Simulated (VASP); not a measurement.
# Nb(110)-c(2x2)-Br, hollow site: relaxation and electronic structure, part 2 of 4

Aim: model Nb(110)-c(2x2)-Br, hollow site by a slab and find how far its highest filled level lies below the vacuum.

VASP 6.6.1; PBE with D3(BJ), spin-polarised, with small moments to start from; plane waves and PAW (Nb_pv, Br).

So far: Starting point; Surface relaxation.

### 2. Surface relaxation (continued)

The steps of the relaxation:

| step | energy less that of the first step (eV) | largest force (eV/Å) |
| --- | --- | --- |
| 1 | 0.0000 | 1.6981 |
| 2 | -0.1623 | 1.3940 |
| 3 | -0.3428 | 0.4343 |
| 4 | -0.3719 | 0.3697 |
| 5 | -0.3922 | 0.4762 |
| 6 | -0.3932 | 0.5094 |
| 7 | -0.4185 | 0.2009 |
| 8 | -0.4248 | 0.2489 |
| 9 | -0.4348 | 0.1136 |
| 10 | -0.4354 | 0.1063 |
| 11 | -0.4382 | 0.0622 |
| 12 | -0.4382 | 0.0655 |
| 13 | -0.4387 | 0.0529 |
| 14 | -0.4388 | 0.0732 |
| 15 | -0.4392 | 0.0613 |
| 16 | -0.4400 | 0.0397 |
| 17 | -0.4404 | 0.0648 |
| 18 | -0.4405 | 0.0499 |
| 19 | -0.4409 | 0.0392 |
| 20 | -0.4411 | 0.0322 |
| 21 | -0.4412 | 0.0154 |

The atoms that moved most (Å):

| atom | dx | dy | dz | length |
| --- | --- | --- | --- | --- |
| Br9 | 0.176 | 0.000 | -0.370 | 0.410 |
| Nb1 | -0.013 | 0.000 | 0.138 | 0.138 |
| Nb2 | -0.008 | 0.000 | 0.131 | 0.131 |
| Nb8 | -0.068 | 0.000 | -0.045 | 0.082 |
| Nb4 | -0.020 | 0.000 | 0.054 | 0.057 |
| Nb6 | -0.032 | 0.000 | 0.047 | 0.057 |
| Nb3 | -0.019 | 0.000 | 0.035 | 0.040 |
| Nb5 | -0.028 | 0.000 | 0.006 | 0.029 |

The relaxed structure:

```cif
data_structure
_symmetry_space_group_name_H-M 'P 1'
_symmetry_Int_Tables_number 1
_cell_length_a 4.6669
_cell_length_b 3.3000
_cell_length_c 26.4233
_cell_angle_alpha 90.000
_cell_angle_beta 90.000
_cell_angle_gamma 90.000
_cell_volume 406.94
loop_
_atom_site_label
_atom_site_type_symbol
_atom_site_fract_x
_atom_site_fract_y
_atom_site_fract_z
_atom_site_occupancy
Nb1 Nb 0.99728 0.00000 0.32690 1
Nb2 Nb 0.49828 0.50000 0.32664 1
Nb3 Nb 0.99583 0.50000 0.41133 1
Nb4 Nb 0.49564 0.00000 0.41203 1
Nb5 Nb 0.99401 0.00000 0.49853 1
Nb6 Nb 0.49316 0.50000 0.50008 1
Nb7 Nb 0.00260 0.50000 0.58681 1
Nb8 Nb 0.48540 0.00000 0.58491 1
Br9 Br 0.87780 0.00000 0.66430 1
```

Numbers from this step:

```yaml
electronic_cycles: 282
electrons: 95
free_energy_toten: -85.9056 eV
energy_at_zero_smearing: -85.7454 eV
fermi_energy: -0.3125 eV
moment_of_the_cell_from_the_last_line_of_the_log: 0 μB
labelled_metallic_from_the_levels_on_this_mesh: yes
dipole_moment: 0, 0, -0.05168 e·Å
```

The spin moment in the PAW sphere vanishes on all atoms.

The run ended after 21 ionic steps, 0.441 eV below its first step, once the forces on the free atoms met EDIFFG = -0.03.

Only the dipole across the slab is computed (IDIPOL = 3); zeros along the plane are no results.

VASP counts the dipole in electrons times Å, so a positive number points the physical dipole along −c.

### 3. Potential and states of the slab

A static run writes the electrostatic potential without exchange and correlation (LVHAR), which is flat in the vacuum and gives the level to count from. The dipole correction cancels the field that unlike faces would set up across the vacuum.

INCAR

```
SYSTEM = Nb8Br
PREC = Normal
ENCUT = 300
EDIFF = 1E-06
NELM = 120
ISMEAR = -1
SIGMA = 0.1
LREAL = .FALSE.
ALGO = Fast
GGA = PE
IVDW = 12
NBANDS = 80
ISPIN = 2
MAGMOM = 0.6 0.6 0.6 0.6 0.6 0.6 0.6 0.6 0.6
LASPH = .TRUE.
LMAXMIX = 4
LORBIT = 11
LWAVE = .TRUE.
LCHARG = .TRUE.
IDIPOL = 3
LDIPOL = .TRUE.
DIPOL = 0.5 0.5 0.479
LVHAR = .TRUE.
LVACPOTAV = .TRUE.
LELF = .TRUE.
NEDOS = 1500
```

POSCAR

```
Nb8Br
1.0
    4.6669047558      0.0000000000      0.0000000000
    0.0000000000      3.3000000000      0.0000000000
    0.0000000000      0.0000000000     26.4232595255
Nb Br
8 1
Direct
    0.9972763064      0.0000000000      0.3269001500
    0.4982835647      0.5000000000      0.3266432935
    0.9958341244      0.5000000000      0.4113264956
    0.4956387347      0.0000000000      0.4120296722
    0.9940057694      0.0000000000      0.4985306901
    0.4931583655      0.5000000000      0.5000835134
    0.0026019238      0.5000000000      0.5868059192
    0.4853969113      0.0000000000      0.5849110434
    0.8778042997      0.0000000000      0.6642996733
```

KPOINTS

```
Automatic mesh
0
Gamma
6 8 1
0 0 0
```

The projector-augmented-wave data sets are Nb_pv and Br (PBE family, release 64).

Launch:

```bash
$ mpirun -np 4 vasp_std
```

What it wrote:

```text
[banner, memory and clock lines left out]
running    4 mpi-ranks, on    1 nodes
 distrk:  each k-point on    4 cores,    1 groups
 distr:  one band on    1 cores,    4 groups

 POSCAR found type information on POSCAR NbBr
 POSCAR found :  2 types and       9 ions
 LDA part: xc-table for (Slater+PW92), standard interpolation
 POSCAR, INCAR and KPOINTS ok, starting setup
 FFT: planning ... GRIDC
 FFT: planning ... GRID_SOFT
 FFT: planning ... GRID
 WAVECAR not read
 entering main loop
       N       E                     dE             d eps       ncg     rms          rms(c)
DAV:   1     0.860205334763E+03    0.86021E+03   -0.37452E+04  7576   0.731E+02
DAV:   2    -0.300893599620E+02   -0.89029E+03   -0.84257E+03  6848   0.424E+02
DAV:   3    -0.859809960643E+02   -0.55892E+02   -0.51447E+02  9360   0.923E+01
DAV:   4    -0.886405213815E+02   -0.26595E+01   -0.26058E+01  8992   0.234E+01
DAV:   5    -0.887094086769E+02   -0.68887E-01   -0.68841E-01  9288   0.420E+00    0.511E+01
RMM:   6    -0.987171634425E+02   -0.10008E+02   -0.20807E+01  9762   0.133E+01    0.250E+01
RMM:   7    -0.178612571499E+03   -0.79895E+02   -0.24780E+01 10086   0.171E+01    0.327E+01
RMM:   8    -0.171976927721E+03    0.66356E+01   -0.36075E+01 10262   0.213E+01    0.416E+01
RMM:   9    -0.100208809314E+03    0.71768E+02   -0.11899E+01  9735   0.108E+01    0.218E+01
RMM:  10    -0.877385230056E+02    0.12470E+02   -0.20159E+00  9617   0.480E+00    0.166E+01
RMM:  11    -0.816124522225E+02    0.61261E+01   -0.14007E+00  9711   0.350E+00    0.998E+00
RMM:  12    -0.806392080199E+02    0.97324E+00   -0.44823E-01  9548   0.200E+00    0.725E+00
RMM:  13    -0.804508247547E+02    0.18838E+00   -0.21500E-01  9784   0.137E+00    0.576E+00
RMM:  14    -0.801522562038E+02    0.29857E+00   -0.32249E-01  9845   0.158E+00    0.319E+00
RMM:  15    -0.800922904649E+02    0.59966E-01   -0.23852E-01  9824   0.139E+00    0.167E+00
RMM:  16    -0.801413094543E+02   -0.49019E-01   -0.13079E-01  9801   0.921E-01    0.166E+00
RMM:  17    -0.801558864704E+02   -0.14577E-01   -0.63621E-02  9699   0.633E-01    0.160E+00
RMM:  18    -0.802266179826E+02   -0.70732E-01   -0.56598E-02  9755   0.592E-01    0.154E+00
RMM:  19    -0.803310464728E+02   -0.10443E+00   -0.29412E-02  9725   0.440E-01    0.106E+00
RMM:  20    -0.804676968424E+02   -0.13665E+00   -0.31258E-02  9924   0.377E-01    0.965E-01
RMM:  21    -0.806121665513E+02   -0.14447E+00   -0.44803E-02 10168   0.423E-01    0.806E-01
RMM:  22    -0.807149622885E+02   -0.10280E+00   -0.58527E-02 10220   0.416E-01    0.369E-01
RMM:  23    -0.807419590443E+02   -0.26997E-01   -0.13886E-02  9889   0.219E-01    0.230E-01
RMM:  24    -0.807673597808E+02   -0.25401E-01   -0.42123E-03  9664   0.134E-01    0.215E-01
RMM:  25    -0.808105522168E+02   -0.43192E-01   -0.83084E-03  9898   0.155E-01    0.173E-01
RMM:  26    -0.808411232758E+02   -0.30571E-01   -0.47443E-03  9821   0.107E-01    0.156E-01
RMM:  27    -0.808741356313E+02   -0.33012E-01   -0.35173E-03  9773   0.829E-02    0.116E-01
RMM:  28    -0.809204057036E+02   -0.46270E-01   -0.51753E-03 10031   0.990E-02    0.963E-02
RMM:  29    -0.809664075137E+02   -0.46002E-01   -0.35798E-03 10016   0.691E-02    0.873E-02
RMM:  30    -0.810015737685E+02   -0.35166E-01   -0.16837E-03  9812   0.505E-02    0.496E-02
[...]
RMM:  37    -0.810236455055E+02   -0.19197E-03   -0.29198E-06  7232   0.545E-03    0.403E-03
RMM:  38    -0.810238262857E+02   -0.18078E-03   -0.21763E-06  7050   0.526E-03    0.311E-03
RMM:  39    -0.810239751302E+02   -0.14884E-03   -0.16425E-06  6903   0.513E-03    0.271E-03
RMM:  40    -0.810240844887E+02   -0.10936E-03   -0.11179E-06  6691   0.417E-03    0.268E-03
RMM:  41    -0.810241504927E+02   -0.66004E-04   -0.61666E-07  6463   0.326E-03    0.201E-03
RMM:  42    -0.810242177231E+02   -0.67230E-04   -0.84038E-07  6500   0.293E-03    0.166E-03
RMM:  43    -0.810242563109E+02   -0.38588E-04   -0.50930E-07  6292   0.298E-03    0.144E-03
RMM:  44    -0.810242766899E+02   -0.20379E-04   -0.44467E-07  6064   0.239E-03    0.799E-04
RMM:  45    -0.810242898787E+02   -0.13189E-04   -0.37633E-07  5969   0.233E-03    0.575E-04
RMM:  46    -0.810242937864E+02   -0.39077E-05   -0.21713E-07  5611   0.195E-03    0.557E-04
RMM:  47    -0.810242962636E+02   -0.24772E-05   -0.16232E-07  5141   0.152E-03    0.267E-04
RMM:  48    -0.810242972254E+02   -0.96180E-06   -0.10472E-07  4818   0.135E-03
|                                                                             |
|           W    W    AA    RRRRR   N    N  II  N    N   GGGG   !!!           |
|           W    W   A  A   R    R  NN   N  II  NN   N  G    G  !!!           |
|           W    W  A    A  R    R  N N  N  II  N N  N  G       !!!           |
|           W WW W  AAAAAA  RRRRR   N  N N  II  N  N N  G  GGG   !            |
|           WW  WW  A    A  R   R   N   NN  II  N   NN  G    G                |
|           W    W  A    A  R    R  N    N  II  N    N   GGGG   !!!           |
|                                                                             |
|     Did not find any points to average over, which means that no vacuum     |
|     field-free region was found. Please increase the size of  your cell     |
|     in the dimension of the dipole correction to obtain accurate            |
|     workfunction values.                                                    |
|                                                                             |

   1 F= -.85905755E+02 E0= -.85745565E+02  d E =-.320379E+00  mag=    -0.0000
 writing wavefunctions
```

Elapsed: 2.9 min, on 4 MPI ranks of Intel Xeon 6975P-C (Granite Rapids), shared host; peak memory 0.93 GiB; 11 min of CPU time.

From OUTCAR (step 3):

```text
The static configuration has the point symmetry C_1h.

 Found     20 irreducible k-points:

   k-points           NKPTS =     20   k-points in BZ     NKDIM =     20   number of bands    NBANDS=     80

   NELECT =      95.0000    total number of electrons

 dipolmoment           0.000000      0.000000     -0.051544 electrons x Angstroem

 E-fermi :  -0.3131

 spin component 1
 k-point     1 :       0.0000    0.0000    0.0000
  band No.  band energies     occupation
    ...
     41      -1.6127      1.00000
     42      -0.9540      0.99836
     43      -0.9156      0.99759
     44      -0.6758      0.97408
     45      -0.3583      0.61111
     46      -0.2237      0.29037
     47      -0.1939      0.23293
     48      -0.0392      0.06072
     49       0.2126      0.00519
     50       0.6680      0.00005
    ...

 k-point     2 :       0.1667    0.0000    0.0000
  band No.  band energies     occupation
    ...
     40      -1.6003      1.00000
     41      -1.3769      0.99998
     42      -0.9980      0.99894
     43      -0.6671      0.97179
     44      -0.6508      0.96697
     45      -0.3011      0.47010
     46      -0.2725      0.39975
     47      -0.0980      0.10420
     48       0.0578      0.02391
     49       0.0998      0.01585
    ...

 k-point     3 :       0.3333    0.0000    0.0000
  band No.  band energies     occupation
    ...
     41      -1.0709      0.99949
     42      -0.9019      0.99723
     43      -0.6872      0.97682
     44      -0.6266      0.95831
     45      -0.4558      0.80640
     46      -0.2655      0.38309
     47      -0.1660      0.18678
     48      -0.1155      0.12174
     49       0.1697      0.00794
     50       0.2856      0.00250
    ...

 k-point     4 :       0.5000    0.0000    0.0000
  band No.  band energies     occupation
    ...
     40      -1.4551      0.99999
     41      -1.0058      0.99902
     42      -0.9545      0.99836
     43      -0.8769      0.99645
     44      -0.8116      0.99321
     45      -0.1513      0.16548
     46      -0.1214      0.12822
     47      -0.0223      0.05177
     48       0.0692      0.02140
     49       0.1370      0.01098
    ...

 Edisp (eV)   -4.88146

  Total      -6.69340    -2.69361    -0.54835     0.00000     0.00000     0.16204
  in kB     -26.35287   -10.60515    -2.15893     0.00000     0.00000     0.63798
  external pressure =      -13.04 kB  Pullay stress =        0.00 kB

 POSITION                                       TOTAL-FORCE (eV/Angst)
 -----------------------------------------------------------------------------------
      4.65419      0.00000      8.63777        -0.011576      0.000000     -0.011931
      2.32544      1.65000      8.63098        -0.005026      0.000000     -0.005210
      4.64746      1.65000     10.86859        -0.004011      0.000000     -0.005083
      2.31310      0.00000     10.88717        -0.005186      0.000000     -0.004587
      4.63893      0.00000     13.17281         0.002073      0.000000      0.000956
      2.30152      1.65000     13.21384         0.003788      0.000000      0.001790
      0.01214      1.65000     15.50533         0.011385      0.000000      0.003364
      2.26530      0.00000     15.45526         0.005134      0.000000      0.012990
      4.09663      0.00000     17.55296         0.003418      0.000000      0.007712
 -----------------------------------------------------------------------------------
    total drift:                                0.003698     -0.000000     -0.005030

  FREE ENERGIE OF THE ION-ELECTRON SYSTEM (eV)
  ---------------------------------------------------
  free  energy   TOTEN  =       -85.9057546508 eV

  energy  without entropy=      -85.5853760459  energy(sigma->0) =      -85.74556535

 vacuum level on the upper side and lower side of the slab         3.611         4.216

 total charge
# of ion       s       p       d       tot
------------------------------------------
    1        0.419   6.197   3.118   9.734
    2        0.419   6.196   3.107   9.722
    3        0.437   6.324   3.152   9.913
    4        0.434   6.328   3.125   9.887
    5        0.427   6.331   3.099   9.858
    6        0.427   6.324   3.140   9.891
    7        0.383   6.277   3.136   9.796
    8        0.401   6.234   3.135   9.770
    9        1.615   3.225   0.039   4.878
--------------------------------------------------
tot          4.963  53.434  25.052  83.449

 magnetization (x)
# of ion       s       p       d       tot
------------------------------------------
    1       -0.000  -0.000  -0.000  -0.000
    2       -0.000  -0.000  -0.000  -0.000
    3        0.000   0.000   0.000   0.000
    4        0.000   0.000   0.000   0.000
    5        0.000   0.000   0.000   0.000
    6        0.000   0.000   0.000   0.000
    7       -0.000  -0.000  -0.000  -0.000
    8       -0.000  -0.000  -0.000  -0.000
    9        0.000  -0.000   0.000   0.000
--------------------------------------------------
tot         -0.000   0.000  -0.000  -0.000

[... 6 parts as in an earlier step ...]

[... 9 further parts left out ...]
```

With spin, VASP writes an ELF for each channel.

This step gave:

| Property | Result |
| --- | --- |
| electronic cycles | 48 |
| free energy (TOTEN) | -85.9058 eV |
| energy at zero smearing | -85.7456 eV |
| Fermi energy | -0.3131 eV |
| DOS at the Fermi level | 9.767 states/eV/cell |
| dipole moment | 0, 0, -0.05154 e·Å |
| vacuum levels | 3.611, 4.216 eV |
| work functions of the upper and lower face | 3.924, 4.529 eV |

The density of states has structure finer than the step of the table below, so its rows give means over 0.5 eV, whole bins alone (the curve runs from -12.0 to 7.87 eV). Peaks (eV: height): total -2.59: 11.4, -1.50: 13.9, -0.41: 13.5, 3.14: 14.2; Nb s -5.05: 0.445, -3.32: 1.73, -0.32: 0.375; Nb p -2.59: 0.724, -0.32: 1.29, 4.69: 0.591, 6.51: 0.602; Nb d -2.59: 6.49, -1.50: 10.6, 3.23: 11.6; Br p -5.23: 2.02, -3.77: 0.492.

Means over bins of 0.091 eV. The density of states by energy, zero at the Fermi level; means over each step; values in states/eV/cell:

| energy (eV) | total | Nb s | Nb p | Nb d | Br p |
| --- | --- | --- | --- | --- | --- |
| -7.5 | 0 | 0 | 0 | 0 | 0 |
| -7.0 | 0.00627 | 3.3e-4 | 1.0e-4 | 2.2e-4 | 0.00288 |
| -6.5 | 0.403 | 0.0295 | 0.00710 | 0.0231 | 0.178 |
| -6.0 | 1.96 | 0.193 | 0.0393 | 0.131 | 0.833 |
| -5.5 | 3.39 | 0.270 | 0.0920 | 0.308 | 1.47 |
| -5.0 | 4.00 | 0.397 | 0.0921 | 0.377 | 1.65 |
| -4.5 | 2.04 | 0.366 | 0.0717 | 0.185 | 0.684 |
| -4.0 | 2.05 | 0.579 | 0.110 | 0.355 | 0.344 |
| -3.5 | 5.94 | 1.20 | 0.304 | 2.48 | 0.350 |
| -3.0 | 8.88 | 1.29 | 0.481 | 4.53 | 0.331 |
| -2.5 | 10.8 | 1.12 | 0.694 | 6.19 | 0.193 |
| -2.0 | 8.40 | 0.410 | 0.554 | 5.51 | 0.125 |
| -1.5 | 12.7 | 0.160 | 0.685 | 9.58 | 0.0640 |
| -1.0 | 11.4 | 0.172 | 0.748 | 8.22 | 0.0948 |
| -0.5 | 12.5 | 0.305 | 1.12 | 8.33 | 0.0802 |
| 0.0 | 9.94 | 0.238 | 0.997 | 6.53 | 0.0849 |
| 0.5 | 7.10 | 0.162 | 0.803 | 4.44 | 0.0891 |
| 1.0 | 6.46 | 0.135 | 0.653 | 4.01 | 0.103 |
| 1.5 | 7.21 | 0.120 | 0.523 | 5.02 | 0.0911 |
| 2.0 | 8.76 | 0.103 | 0.452 | 6.54 | 0.107 |
| 2.5 | 11.3 | 0.139 | 0.385 | 8.97 | 0.120 |
| 3.0 | 13.2 | 0.140 | 0.365 | 10.8 | 0.109 |
| 3.5 | 12.9 | 0.129 | 0.308 | 10.9 | 0.0909 |
| 4.0 | 12.1 | 0.190 | 0.322 | 9.68 | 0.0782 |
| 4.5 | 9.66 | 0.232 | 0.493 | 6.36 | 0.0787 |
| 5.0 | 8.22 | 0.201 | 0.469 | 4.51 | 0.100 |
| 5.5 | 5.57 | 0.159 | 0.312 | 2.26 | 0.0862 |
| 6.0 | 6.00 | 0.179 | 0.468 | 2.15 | 0.0580 |
| 6.5 | 5.15 | 0.154 | 0.531 | 1.78 | 0.0496 |
| 7.0 | 4.59 | 0.125 | 0.463 | 1.44 | 0.0420 |
| 7.5 | 3.39 | 0.112 | 0.402 | 1.04 | 0.0279 |

The planar average of the electrostatic potential oscillates, so the rows of the table below give means over windows of 2.24 Å about each position, cut where the curve ends. Its maxima inside the range that stand out by 2 % of the span (Å: eV): 9.8: -1.92, 12.0: -1.32, 14.4: -1.57, 16.6: -1.69. Its minima: 8.6: -8.53, 10.9: -8.41, 13.2: -8.35, 15.6: -8.65, 17.5: -5.92.

Zero at the Fermi level. The planar average of the electrostatic potential by height; means over each step:

height (Å), planar average of the electrostatic potential (eV) and a bar from the least value:
```
     1.12       4.53 ##############################
     3.36       4.53 ##############################
     5.60       4.37 ##############################
     7.84      -3.02 #######
    10.08      -5.33 
    12.32      -4.98 #
    14.56      -5.17 
    16.80      -4.80 ##
    19.04       2.44 ########################
    21.28       3.92 ############################
    23.52       3.92 ############################
    25.76       4.10 #############################
```

Density of states in the PAW spheres, an atom over height of the layer and energy from the Fermi level.

Values in states/eV, 22 rows by 5 columns, each cell a mean:
```
0.92 0.57 0.54 0.78 0.11
1.13 0.88 0.92 0.96 0.10
1.53 1.12 1.22 1.14 0.09
1.24 1.00 1.11 1.12 0.11
1.25 1.25 1.24 1.17 0.09
1.15 1.48 1.38 1.07 0.07
0.75 0.80 0.84 0.86 0.12
0.91 0.87 0.93 1.10 0.21
0.90 1.06 0.96 0.81 0.20
0.65 1.01 0.87 0.49 0.39
0.38 0.64 0.57 0.29 0.35
0.13 0.17 0.17 0.13 0.39
0.08 0.12 0.11 0.09 0.41
0.03 0.06 0.05 0.15 1.05
0.04 0.07 0.06 0.29 1.79
0.01 0.02 0.03 0.28 1.56
0.00 0.00 0.02 0.19 1.00
0.00 0.00 0.01 0.08 0.48
0.00 0.00 0.00 0.01 0.06
0.00 0.00 0.00 0.00 0.00
0.00 0.00 0.00 0.00 0.00
0.00 0.00 0.00 0.00 0.00
```
Columns: height of the layer (Å) from 8.6 to 17.6; rows upwards: energy from the Fermi level (eV) from -7.9 to 0.5.

Valence density in the ca plane at fractional y = 0.000, with atoms of Nb and Br within 0.2 Å of it. It is the smooth field of the valence electrons, not physical close to the nuclei.

Values in e/Å³, 7 rows by 16 columns, each cell a mean:
```
2.9 0.5 0.2 0.3 2.3 1.7 0.2 0.2 0.8 0.6 0.3 0.0 0.0 0.0 0.0 0.0
0.5 0.2 0.3 0.2 0.5 0.4 0.2 0.3 0.7 0.9 0.2 0.0 0.0 0.0 0.0 0.0
0.2 0.4 2.1 0.7 0.2 0.2 1.0 1.6 0.3 0.3 0.1 0.0 0.0 0.0 0.0 0.0
0.2 0.6 3.8 1.3 0.2 0.3 2.0 3.4 0.3 0.0 0.0 0.0 0.0 0.0 0.0 0.0
0.2 0.3 1.5 0.5 0.2 0.2 0.9 1.4 0.1 0.0 0.0 0.0 0.0 0.0 0.0 0.0
0.9 0.3 0.3 0.2 0.7 0.5 0.3 0.2 0.1 0.1 0.0 0.0 0.0 0.0 0.0 0.0
3.5 0.6 0.2 0.3 2.7 2.0 0.3 0.2 0.5 0.8 0.1 0.0 0.0 0.0 0.0 0.0
```
Columns run along c (16.0 Å, from fractional 0.32 to 0.93 of the cell), rows up along a (4.7 Å). Atoms in or near the plane, at fractional coordinates: Nb at (0.33, 0.00), Nb at (0.41, 0.50), Nb at (0.50, 0.99), Nb at (0.58, 0.49), Br at (0.66, 0.88).

Electrostatic potential energy in the ca plane at fractional y = 0.000, with atoms of Nb and Br within 0.2 Å of it. With pseudopotentials it is smooth inside the atoms' cores, unlike the true potential.

Values in eV, 7 rows by 16 columns, each cell a mean:
```
-19  -5   1  -2 -17 -14   0   0 -17 -25  -3   3   4   4   4   4
 -7  -1  -4  -1  -6  -4  -1  -4 -14 -23  -1   3   4   4   4   4
  1  -4 -16  -8   1   1 -11 -15  -4  -2   3   4   4   4   4   4
  1  -7 -22 -11   1   0 -16 -20  -5   3   3   4   4   4   4   4
  0  -3 -14  -6   1   1 -10 -14  -2   3   4   4   4   4   4   4
-10  -2  -1   0  -8  -7   0  -2   1   2   3   4   4   4   4   4
-21  -6   1  -2 -18 -16   0   0  -7 -15   1   4   4   4   4   4
```
Columns run along c (16.0 Å, from fractional 0.32 to 0.93 of the cell; values clipped at the 3rd and 97th percentile), rows up along a (4.7 Å). Atoms in or near the plane, at fractional coordinates: Nb at (0.33, 0.00), Nb at (0.41, 0.50), Nb at (0.50, 0.99), Nb at (0.58, 0.49), Br at (0.66, 0.88).

(Continued in part 3 of 4.)

[Lines on the potential files, build, host, timing and source positions are cut from VASP's logs without a mark.]

[Logs are printed without paths, hosts, clocks, repeated set-up lines and the standing remarks that a program may print on its own settings, such as how far it seeks lower states.]

[Hosts, paths, dates, database ids (printed as entryN), source tags and the programs' standing remarks are cut or masked in the printed files.]

[In band tables of VASP the shares of atoms and orbitals are scaled to a sum of 1 inside the atoms' spheres.]

[Runs that stopped without an error message from VASP are left out.]
